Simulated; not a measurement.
Stability of a relaxed cell of MoIr₃

Atoms and cell were relaxed at zero pressure (-1.1 % in volume from the start). The relaxed cell:

```
CELL_PARAMETERS angstrom
2.76839 4.79500 0.00000
-2.76839 4.79500 0.00000
0.00000 0.00000 4.41438
ATOMIC_POSITIONS crystal
Mo 0.33333 0.33333 0.25000
Mo 0.66667 0.66667 0.75000
Ir 0.83358 0.83358 0.25000
Ir 0.16642 0.66715 0.75000
Ir 0.33285 0.83358 0.25000
Ir 0.16642 0.16642 0.75000
Ir 0.83358 0.33285 0.25000
Ir 0.66715 0.16642 0.75000
```

Space group P6_3/mmc (No. 194); conventional cell a = 5.537 Å, b = 5.537 Å, c = 4.414 Å, α = 90.00°, β = 90.00°, γ = 120.00°.

Method: PBE, PAW datasets, plane waves to 420 eV, 7×7×8 Γ-centred mesh, fermi-dirac occupations of width 0.100 eV. Spin: none; no U, no spin-orbit coupling.

Task: Where does it lie against the elements?

Result: -0.340 eV an atom at 0 K against the elements' lowest computed crystals and the free molecules of gases, with no empirical correction.

Task: Does it lie on the convex hull?

Result: Among the phases that we computed and relaxed alike, the lowest mixture with other formulas is 50 % Ir + 50 % MoIr (shares of atoms). The cell lies 173 meV an atom below it, so this formula doesn't split. No lower structure of the same formula is in the table beyond the error of 20 meV, so it is stable at this level.

The start was: a known structure type with other elements put in, at an estimated volume. An invented cell need not be a known compound.

Caveats: differences under 20 meV an atom lie within the error of meshes and cutoff; no moments were allowed, so a magnetic state may lie lower; the relaxation keeps the start's symmetry, so a distorted cell may lie lower; no spin-orbit coupling, which can move compounds of heavy elements by tens of meV.

The run behind this (8 atoms in its input) needed 76 s of wall time on 2 threads of Intel Xeon Platinum 8375C (Ice Lake), with a peak memory of 0.74 GiB. The command was `dft run input.yaml --threads 2 --pin off --max-ram 3584MiB --backend cpu --events-out ev --progress --plain --runs-dir out`. The host was shared, so the time is rough. The program was a development build.
